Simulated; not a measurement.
Input and command of a calculation (plane waves; scalar-relativistic PAW potentials unless the input names others):

```yaml
crystal:
  lattice:
    - [0.0, 2.9756958674, 2.9756958674]
    - [2.9756958674, 0.0, 2.9756958674]
    - [2.9756958674, 2.9756958674, 0.0]
  atoms:
    - { symbol: K, position: [0.0, 0.0, 0.0] }
    - { symbol: H, position: [0.5, 0.5, 0.5] }
    - { symbol: H, position: [0.25, 0.25, 0.25] }
    - { symbol: H, position: [0.75, 0.75, 0.75] }
basis:
  ecutwfc: 420
kpoints:
  mp_grid: { grid: [21, 21, 21] }
hamiltonian:
  xc: pbe
scf:
  occupations: { method: gaussian, width: 0.1 }
output:
  forces: true
  eigenvalues: true
  stress: true
```

```bash
dft run input.yaml --threads 1 --pin off --max-ram 2560MiB --backend cpu --events-out ev --progress --plain --runs-dir out
```

Abridged log:
```
Basis set: ecut = 420 eV, 965 PW (Γ), exchange–correlation on 60×60×60 points (8 copies of the dense FFT grid, shifted against one another)
Bands: 10, of which v1, the nominal top of the filled ones, is band 6 counted from 1 (5 counted from 0)
Symmetry: 48 space group operations
k-points: 286 of 9261
SCF iter   1: F=—  HF=-1581.530211 eV  |F-HF|=—  |Δ(HF+E_count)|=         —  Δρ=2.79e-3  dr2=5.28e-3  ethr=1.77e-3  ⟨swp⟩=5.0  Hψ=19421  notcnv=0
SCF iter   2: F=—  HF=-1581.530360 eV  |F-HF|=—  |Δ(HF+E_count)|=   1.49e-4  Δρ=1.65e-3  dr2=1.92e-3  ethr=4.40e-5  ⟨swp⟩=1.0  Hψ=5148  notcnv=0
SCF iter   3: F=—  HF=-1581.530434 eV  |F-HF|=—  |Δ(HF+E_count)|=   7.43e-5  Δρ=3.41e-4  dr2=4.89e-5  ethr=1.60e-5  ⟨swp⟩=1.8  Hψ=3205  notcnv=0
SCF iter   4: F=—  HF=-1581.530454 eV  |F-HF|=—  |Δ(HF+E_count)|=   2.06e-5  Δρ=9.57e-5  dr2=6.55e-6  ethr=4.07e-7  ⟨swp⟩=2.0  Hψ=4261  notcnv=0
SCF iter   5: F=—  HF=-1581.530455 eV  |F-HF|=—  |Δ(HF+E_count)|=   9.62e-7  Δρ=3.79e-5  dr2=9.01e-7  ethr=5.46e-8  ⟨swp⟩=2.0  Hψ=3386  notcnv=0
SCF iter   6: F=-1581.530455 eV  HF=-1581.530455 eV  |F-HF|=2.45e-9  |Δ(HF+E_count)|=   2.33e-7  Δρ=5.17e-6  dr2=1.65e-8  ethr=8.33e-10  ⟨swp⟩=2.6  Hψ=11591  notcnv=0
SCF 1 converged in 6 iterations: F = -1581.530455 eV  dr2 = 1.65e-8
SCF converged after 6 iterations
Free energy (F): -1581.530455 eV
Harris-Foulkes:  -1581.530455 eV  (|F-HF|=2.45e-9)
Internal energy: -1581.521603 eV  (E = F + TS)
E sigma→0 (E₀):  -1581.526029 eV
Entropy (-TS):   -0.008852 eV (-2.213 meV/atom)
Fermi energy:    0.589594 eV
--- Forces (eV/Å), atoms counted from 1 ---
  atom   1  K      0.00000000     0.00000000     0.00000000
  atom   2  H      0.00000000     0.00000000     0.00000000
  atom   3  H      0.00000000     0.00000000     0.00000000
  atom   4  H      0.00000000     0.00000000     0.00000000
--- Stress (GPa, compression-positive) ---
       -0.008077       0.000000       0.000000
        0.000000      -0.008077       0.000000
        0.000000       0.000000      -0.008077
  P = ⅓ Tr σ = -0.0081 GPa (-0.081 kbar)
```

Apart from outputs, empty bands and the relaxation, which only the reference makes, the input differs from a reference run on usual settings in kpoints.mp_grid.grid: [14, 14, 14] → [21, 21, 21]. The reference, at the same geometry, ended its own course with pressure -0.01 GPa, largest force 0.000 eV/Å, no gap on the mesh. This run converged in 6 SCF iterations with an energy at zero smearing 0.14 meV/atom below the reference's, pressure -0.01 GPa, largest force 0.000 eV/Å, no gap on the mesh.

Time: 7.2 s on 1 thread of Arm Neoverse V1, with other jobs on the host, peak memory 0.41 GiB.